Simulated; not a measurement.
What moves the pressure of YbN?

```
CELL_PARAMETERS angstrom
0.00000 2.40047 2.40047
2.40047 0.00000 2.40047
2.40047 2.40047 0.00000
ATOMIC_POSITIONS crystal
Yb 0.00000 0.00000 0.00000
N 0.50000 0.50000 0.50000
```

Atom numbers follow the list: Yb1, N2.

The cell was built from the rocksalt type and relaxed in the same program, and has space group Fm-3m; it needn't be a known or the stable phase.

Where the f shell is localised, expect the real compound to differ from this run without U.

All numbers below come from an electronic-structure code, DFT, PBE, all-electron LAPW, scalar-relativistic.

Numerical set-up: a Γ-centred 14×14×14 k mesh, Fermi–Dirac smearing of 0.08 eV, basis error target 0.25 meV/atom, no spin polarisation.

Spin–orbit coupling is off unless a change turns it on.

In this reference run the pressure is 0.0 GPa (positive in compression). Each change below is made alone, on the same k mesh, with fractional coordinates held unless an atom is moved; x, y and z are the Cartesian axes.

(1) One change shifts the pressure by -11.2 GPa. Which?
A. no relativity
B. functional r2scan
C. functional lda
D. spin-orbit coupling on
E. functional pbesol
F. atom 1 (Yb) moved by (0.0500, 0.0000, 0.0000) Å

## Answers

(1) C. The others give: atom 1 (Yb) moved by (0.0500, 0.0000, 0.0000) Å, +0.1 GPa; functional pbesol, -6.5 GPa; no relativity, +21.0 GPa; spin-orbit coupling on, -0.6 GPa; functional r2scan, -3.0 GPa.

Run times: 7 timed runs behind this (inputs of 2 atoms) took 46 s to 9.7 min of wall time each (median 56 s), on one thread of Arm Neoverse V2 (where recorded). Some hosts were shared, so the times are rough. The program was a development build.
